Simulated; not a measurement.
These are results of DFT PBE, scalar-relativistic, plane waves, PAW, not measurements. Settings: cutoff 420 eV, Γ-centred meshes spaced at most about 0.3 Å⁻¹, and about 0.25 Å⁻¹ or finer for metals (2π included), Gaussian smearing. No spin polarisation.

These are static total energies at zero pressure.

Compare these two cells of Nb2AlB5, each relaxed at this level.

1.

```
CELL_PARAMETERS angstrom
3.10908 0.00000 0.00000
-1.55454 2.69255 0.00000
0.00000 0.00000 9.46029
ATOMIC_POSITIONS crystal
Al 0.00000 0.00000 0.98111
Nb 0.00000 0.00000 0.69498
Nb 0.00000 0.00000 0.34315
B 0.33333 0.66667 0.15707
B 0.66667 0.33333 0.16078
B 0.33333 0.66667 0.51665
B 0.66667 0.33333 0.52036
B 0.33333 0.66667 0.84490
```

2.

```
CELL_PARAMETERS angstrom
1.54141 0.88993 9.54551
-1.54141 0.88993 9.54551
0.00000 -1.77987 9.54551
ATOMIC_POSITIONS crystal
Al 0.00000 0.00000 0.00000
Nb 0.12019 0.12019 0.12019
Nb 0.87982 0.87982 0.87982
B 0.72461 0.72461 0.72461
B 0.38954 0.38954 0.38954
B 0.27539 0.27539 0.27539
B 0.61047 0.61047 0.61047
B 0.50000 0.50000 0.50000
```

Question: Which form is favoured at zero pressure, and by what margin per atom?

Answer: Cell 2 is lower, by 62 meV/atom. Cell 1 has space group P3m1 (No. 156), 9.9 Å³/atom and no gap on its mesh; cell 2 has space group R-3m (No. 166), 9.8 Å³/atom and no gap. Counting B atoms around Al and Nb (those within 1.25 times the shortest such distance or 1.15 times the sum of covalent radii, 1.27 where that leaves under three; a plus sign parts nearer from farther groups; a slash parts the counts of unlike sites), cell 1 has Nb 9/12, Al 3+6 and cell 2 has Nb 3+6, Al 12. Cell 1 and cell 2 both hold B–B nets. In cell 1, around Al lie 3 B at 2.21 Å, 6 B at 2.45–2.47 Å and 1 Nb at 2.71 Å; around Nb on its first site lie 3 B at 2.29 Å, 6 B at 2.44–2.46 Å and 1 Al at 2.71 Å; B on its first site is surrounded by 3 B at 1.80 Å, 3 Al at 2.45 Å and 3 Nb at 2.51 Å; 5 more sites not described. In cell 2, Al is surrounded by 12 B at 2.40–2.43 Å; Nb has 3 B at 2.22 Å and 6 B at 2.52–2.55 Å; B on a site of symmetry 3m is surrounded by 3 B at 1.78 Å, 3 Al at 2.43 Å and 3 Nb at 2.52 Å; 2 more sites not described. Both come from invented guesses. The lowest form computed isn't among them: it has space group Cmcm (No. 63), 9.6 Å³/atom and lies 85 meV/atom below the best shown.

Cells relaxed within their symmetry can be saddle points. Some structure types and database cells were kept out of the candidates from the start, so a known form may be missing.
